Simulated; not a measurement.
Computed with DFT PBE, scalar-relativistic, plane waves, PAW. Settings: cutoff 420 eV, Γ-centred meshes spaced at most about 0.3 Å⁻¹, and about 0.25 Å⁻¹ or finer for metals (2π included), Gaussian smearing. No spin polarisation in the final relaxations.

These are static total energies at zero pressure.

Compare these two cells of TeS2F2, each relaxed at this level.

1.

```cif
data_structure
_symmetry_space_group_name_H-M 'P-3m1'
_symmetry_Int_Tables_number 164
_cell_length_a 3.9337
_cell_length_b 3.9337
_cell_length_c 7.2123
_cell_angle_alpha 90.000
_cell_angle_beta 90.000
_cell_angle_gamma 120.000
_cell_volume 96.65
loop_
_atom_site_label
_atom_site_type_symbol
_atom_site_symmetry_multiplicity
_atom_site_Wyckoff_symbol
_atom_site_fract_x
_atom_site_fract_y
_atom_site_fract_z
_atom_site_occupancy
Te1 Te 1 a 0.00000 0.00000 0.00000 1
S1 S 2 d 0.33333 0.66667 0.19289 1
F1 F 2 d 0.33333 0.66667 0.72176 1
```

2.

```cif
data_structure
_symmetry_space_group_name_H-M 'I4/mmm'
_symmetry_Int_Tables_number 139
_cell_length_a 5.3710
_cell_length_b 5.3710
_cell_length_c 6.2990
_cell_angle_alpha 90.000
_cell_angle_beta 90.000
_cell_angle_gamma 90.000
_cell_volume 181.71
loop_
_atom_site_label
_atom_site_type_symbol
_atom_site_symmetry_multiplicity
_atom_site_Wyckoff_symbol
_atom_site_fract_x
_atom_site_fract_y
_atom_site_fract_z
_atom_site_occupancy
Te1 Te 2 a 0.00000 0.00000 0.00000 1
S1 S 4 d 0.00000 0.50000 0.25000 1
F1 F 4 e 0.00000 0.00000 0.32537 1
```

Problem. Which is lower in energy, and by how much?

Solution. Cell 1 is lower, by 0.35 eV/atom. Cell 1 has space group P-3m1 (No. 164), 19.3 Å³/atom and no gap on its mesh; cell 2 has space group I4/mmm (No. 139), 18.2 Å³/atom and no gap. The shortest distance is 2.35 Å (S–F) in cell 1 and 2.05 Å (Te–F) in cell 2. In cell 1, around Te lie 6 S at 2.66 Å and 6 F at 3.03 Å; S has 3 F at 2.35 Å and 3 Te at 2.66 Å; F has 3 S at 2.35 Å and 3 Te at 3.03 Å (long contacts). In cell 2, Te has 2 F at 2.05 Å and 8 S at 3.11 Å; S is surrounded by 4 F at 2.73 Å, 4 Te at 3.11 Å and 2 S at 3.15 Å; F has 1 Te at 2.05 Å, 1 F at 2.20 Å and 4 S at 2.73 Å. Both come from invented guesses. A third cell relaxed alike, in P6/mmm, lies 30 meV/atom below the lower of the two.

Weakly bound directions are ill-defined at this level, which has no dispersion term (P-3m1, I4/mmm), and this can change margins and order among such cells. These runs have no spin–orbit coupling, which can matter for Te. A magnetic state wasn't ruled out in cells without spin, among them I4/mmm. Cells relaxed within their symmetry can be saddle points.

Time and hardware: 3 of the runs behind this (PBE cell relaxation; inputs of 5 atoms) took 31 s to 3.2 min of wall time each, on one thread of Arm Neoverse V2. Launch command: `dft run input.yaml --threads 1 --pin off --max-ram 2560MiB --backend cpu --events-out ev --progress --plain --runs-dir out`. The hosts were shared, and the program was a development build.
